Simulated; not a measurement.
# Relaxing Sb3S

Method: DFT PBE, scalar-relativistic, plane waves, PAW. Cutoff 420 eV, Γ-centred k mesh, Gaussian smearing, no spin polarisation in the final step.

This is the end of a relaxation of cell and atoms.

```
Sb S
1.0
     3.49395    2.01723    5.04637
    -3.49395    2.01723    5.04637
     0.00000   -4.03446    5.04637
Sb S
6 2
Direct
  0.01272 0.48728 0.75000
  0.75000 0.01272 0.48728
  0.48728 0.75000 0.01272
  0.98728 0.51272 0.25000
  0.25000 0.98728 0.51272
  0.51272 0.25000 0.98728
  0.50000 0.50000 0.50000
  0.00000 0.00000 0.00000
```

Formation energies are uncorrected and refer to the elements' standard structures at the same level.

(1) What space group does it have?

(2) How far does it lie from the elements in energy?

(3) Is it a metal?

Results:

(1) R-3c (No. 167). Conventional cell: a = 6.988 Å, c = 15.139 Å. Sb is coordinated by 2 S at 2.90 Å, 4 Sb at 3.18–3.24 Å and 4 Sb at 3.63 Å; around S lie 6 Sb at 2.90 Å.

(2) 0.19 eV/atom.

(3) Yes, bands cross the Fermi level on the 6×6×6 mesh.

The final run used a 6×6×6 mesh on its 8-atom cell and 0.10 eV smearing. For metals, differences of a few meV/atom aren't resolved. Spin–orbit coupling is left out. The cell came from a trial start, so Sb3S may not exist in this structure.

Cost: 3 runs of about 3.6 core-minutes in all, on Intel Xeon Platinum 8488C (Sapphire Rapids) (shared hosts).